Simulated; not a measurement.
# SmB2: a bulk modulus from differences

The cell was reached from a generator's guess, though it ends in a space group that the part of the Crystallography Open Database at hand lists for this formula.

All numbers below come from DFT PBE, scalar-relativistic, plane waves, PAW, and for the lanthanide a 4f-in-core norm-conserving potential. Settings of the last relaxation (3-atom cell): 690 eV, 12×12×10 k points, Gaussian smearing of 0.10 eV, no spin polarisation.

```cif
data_structure
_symmetry_space_group_name_H-M 'P6/mmm'
_symmetry_Int_Tables_number 191
_cell_length_a 3.3245
_cell_length_b 3.3245
_cell_length_c 4.0192
_cell_angle_alpha 90.000
_cell_angle_beta 90.000
_cell_angle_gamma 120.000
_cell_volume 38.47
loop_
_atom_site_label
_atom_site_type_symbol
_atom_site_symmetry_multiplicity
_atom_site_Wyckoff_symbol
_atom_site_fract_x
_atom_site_fract_y
_atom_site_fract_z
_atom_site_occupancy
Sm1 Sm 1 a 0.00000 0.00000 0.00000 1
B1 B 2 d 0.33333 0.66667 0.50000 1
```

The cell was set to several volumes, with shape and atoms relaxed at each where symmetry leaves them free. Pressure is positive in compression, and energies count from the lowest row. No row has a gap on its mesh.

| row | V (Å³/atom) | P (GPa) | ΔE (meV/atom) |
| --- | --- | --- | --- |
| 1 | 11.285 | 22.25 | 97.5 |
| 2 | 11.669 | 15.54 | 52.3 |
| 3 | 12.054 | ? | ? |
| 4 | 12.439 | 4.48 | 5.3 |
| 5 | 12.824 | 0.00 | 0.0 |
| 6 | 13.208 | -3.93 | 4.7 |
| 7 | 13.593 | -7.41 | 18.3 |
| 8 | 14.106 | -11.43 | 48.5 |

Task: Find B = −V·ΔP/ΔV from rows 4 and 6 and from rows 1 and 2, and from the two its slope B′ and its value B0 at zero pressure.

Result: Rows 4 and 6 give −(12.439 + 13.208)/2 × (-3.93 − (4.48))/(13.208 − 12.439) = 140.2 GPa at a mean pressure of 0.28 GPa. Rows 1 and 2 give −(11.285 + 11.669)/2 × (15.54 − (22.25))/(11.669 − 11.285) = 200.5 GPa at a mean pressure of 18.89 GPa. So B′ = (200.5 − 140.2)/(18.89 − (0.28)) = 3.24 and B0 = 140.2 − 3.24 × (0.28) = 139.3 GPa. A third-order Birch–Murnaghan fit to all the energies gives B0 = 140.2 GPa and B′ = 3.4.

Task: Estimate the pressure and energy of row 3.

Result: From row 5, V0 = 12.824 × (1 + (0.00)/139.3) = 12.824 Å³/atom. Murnaghan's form P = (B0/B′)·[(V0/V)^B′ − 1] gives (139.3/3.24) × [(12.824/12.054)^3.24 − 1] = 9.55 GPa; the computed pressure is 9.64 GPa, so the estimate is off by -0.09 GPa. The work of compression from row 4, with the mean of the two pressures, gives ΔE = 5.3 + (9.55 + 4.48)/2 × (12.439 − 12.054)/160.2 × 1000 = 22.2 meV/atom (1 eV/Å³ = 160.2 GPa); the computed value is 22.1 meV/atom.

All volumes keep the k mesh of the relaxed cell. A later test with randomly moved atoms came back to the same energy, though modes that don't fit the test's cell weren't probed.

The lanthanide is trivalent by construction, without f bands, f moments or other valences.

Wall times with 3 atoms in the input, where recorded: PBE fixed-volume relaxation (7 runs), 21 to 27 s each; PBE cell relaxation (2 runs), 20 to 39 s each. They ran on one thread of Arm Neoverse V1. Launch command: `dft run input.yaml --threads 1 --pin off --max-ram 2816MiB --backend cpu --events-out ev --progress --plain --runs-dir out`. This isn't a like-for-like benchmark. The hosts were shared with other jobs. The program was a development build.
